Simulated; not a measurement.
**Structure relaxation of ScRu**

All numbers below come from an electronic-structure code, DFT PBE, scalar-relativistic, plane waves, PAW. Cutoff 420 eV, Γ-centred k mesh, Gaussian smearing, no spin polarisation in the final step.

This is the end of a relaxation of cell and atoms.

```xyz
4
Lattice="3.1049 0.0000 0.0000 -1.5524 2.6889 0.0000 0.0000 0.0000 8.1914" Properties=species:S:1:pos:R:3 pbc="T T T"
Sc    0.0000    0.0000    0.0000
Sc    0.0000    0.0000    4.0957
Ru    0.0000    1.7926    2.0478
Ru    1.5524    0.8963    6.1435
```

Energies over the elements count from the elements' standard structures at the same level, with no empirical corrections.

Question: What space group does it have?

Answer: P6_3/mmc (No. 194). Conventional cell: a = 3.105 Å, c = 8.191 Å. Sc has 6 Ru at 2.72 Å and 6 Sc at 3.10 Å; Ru has 6 Sc at 2.72 Å and 6 Ru at 3.10 Å.

Question: How far does it lie from the elements in energy?

Answer: -0.20 eV/atom.

Question: Is it a metal?

Answer: Yes, bands cross the Fermi level on the 18×18×6 mesh.

The final run used a 18×18×6 mesh on its 4-atom cell and 0.10 eV smearing. The k mesh leaves about 4 meV/atom of noise in metals. The cell came from a trial start, so ScRu may not exist in this structure.

Cost: 3 runs of about 2.9 core-minutes in all, on Arm Neoverse V1 (shared hosts).